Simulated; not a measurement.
# What a trial cell of CdF₃ relaxes into

All numbers below come from an electronic-structure code, DFT PBE, scalar-relativistic, plane waves, PAW. Cutoff 420 eV, Γ-centred k mesh, Gaussian smearing, collinear spin, first started from parallel moments.

CdF₃ was placed on the A15 structure type (Pm-3n, No. 223), with Cd in place of Si, F in place of Cr, at a guessed volume.

```
Cd F
1.0
     4.86903    0.00000    0.00000
     0.00000    4.86903    0.00000
     0.00000    0.00000    4.86903
Cd F
2 6
Cartesian
  0.0000 0.0000 0.0000
  2.4345 2.4345 2.4345
  0.0000 2.4345 1.2173
  0.0000 2.4345 3.6518
  1.2173 0.0000 2.4345
  3.6518 0.0000 2.4345
  2.4345 3.6518 0.0000
  2.4345 1.2173 0.0000
```

Cell and atoms relax at zero pressure; the relaxation can't lower the symmetry of the start. After a coarse first stage the cell is made exact in the group found at 0.06 Å.

Formation energies are uncorrected and refer to the elements' standard structures at the same level (F₂ as a molecule).

Question: Describe the relaxed structure.

Answer: It keeps Pm-3n (No. 223). The result has the A15 structure. Conventional cell: a = 4.507 Å. Cd is coordinated by 12 F at 2.52 Å; around F lie 2 F at 2.25 Å, 4 Cd at 2.52 Å and 8 F at 2.76 Å.

```
Cd F
1.0
     4.50719    0.00000    0.00000
     0.00000    4.50719    0.00000
     0.00000    0.00000    4.50719
Cd F
2 6
Cartesian
  0.0000 0.0000 0.0000
  2.2536 2.2536 2.2536
  0.0000 2.2536 1.1268
  0.0000 2.2536 3.3804
  1.1268 0.0000 2.2536
  3.3804 0.0000 2.2536
  2.2536 3.3804 0.0000
  2.2536 1.1268 0.0000
```

Question: What are its volume, energy, gap and moment?

Answer: The volume per atom is 11.45 Å³ and the density is 6.14 g/cm³. The energy over the elements is -1.42 eV/atom. The gap on the 8×8×8 mesh is 0 eV (a metal), the net moment per atom is 0.25 μB and the largest site moment is 0.34 μB.

The final run used a 8×8×8 mesh on its 8-atom cell and 0.10 eV smearing. For metals, differences of a few meV/atom aren't resolved. A structure relaxed within its symmetry needn't be a true minimum.

Cost: 3 runs of about 1 core-minutes in all, on Intel Xeon 6975P-C (Granite Rapids) (shared hosts).